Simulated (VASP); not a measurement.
TiAs:

```
CELL_PARAMETERS angstrom
3.59414 0.00000 0.00000
0.00000 3.59414 0.00000
0.00000 0.00000 5.34999
ATOMIC_POSITIONS crystal
Ti 0.00000 0.50000 0.69294
Ti 0.50000 0.00000 0.30706
As 0.00000 0.50000 0.20824
As 0.50000 0.00000 0.79176
```

The cell was built by a generator and needn't be a form met in nature.

- Program: VASP 6.6.1
- Task: relaxation of cell and atoms
- Functional: PBEsol
- Potentials or basis: VASP PAW PBE potentials, release 64 (Ti_sv, As)
- Cutoff: 600 eV
- k mesh: 5 × 5 × 4
- Occupations: fermi-dirac, width 0.05 eV
- Spin: no spin polarisation

At the start: pressure -4.3 GPa; volume 17.28 Å³/atom.

Question: Where does the relaxation end?

Answer: Over 18 steps the energy falls by 14.0 meV/atom and the volume is 16.77 Å³/atom (-2.9 %); space group P4/nmm (No. 129, to 0.05 Å).

The path:
```tsv
step	energy change (eV)	largest force (eV/Å)	pressure (GPa)	volume (Å³)
1	0.0000	0.2581	-4.28	69.11
2	-0.0077	0.1938	4.60	64.59
3	-0.0368	0.0794	0.14	66.66
4	-0.0395	0.1123	0.12	66.70
5	-0.0416	0.1653	0.08	66.75
6	-0.0437	0.1472	-0.02	66.81
7	-0.0485	0.0996	-0.24	67.01
8	-0.0506	0.1341	-0.84	67.39
9	-0.0527	0.1149	-0.53	67.25
10	-0.0550	0.0768	-0.01	66.95
11	-0.0551	0.0606	0.40	66.82
12	-0.0551	0.0625	0.38	66.84
13	-0.0556	0.0448	0.22	66.95
14	-0.0558	0.0170	-0.06	67.12
15	-0.0558	0.0186	-0.07	67.11
16	-0.0559	0.0050	-0.03	67.10
17	-0.0559	0.0027	-0.01	67.10
18	-0.0559	0.0065	0.00	67.09
```

Final structure:
```
Ti As
1.0
     3.59495    0.00000    0.00000
     0.00000    3.59495    0.00000
     0.00000    0.00000    5.19145
Ti As
2 2
Cartesian
  3.5950 1.7975 3.6927
  1.7975 3.5950 1.4988
  3.5950 1.7975 1.1610
  1.7975 3.5950 4.0305
```

Caveat: the PAW data sets were made with another functional, which shifts forces and pressure a little.

The PBEsol cell relaxation behind this (4 atoms in its input) needed 15 min on one MPI rank of Intel Xeon Platinum 8488C (Sapphire Rapids). The command was `mpirun -np 1 vasp_std > vasp.out`. The host was shared with other jobs.
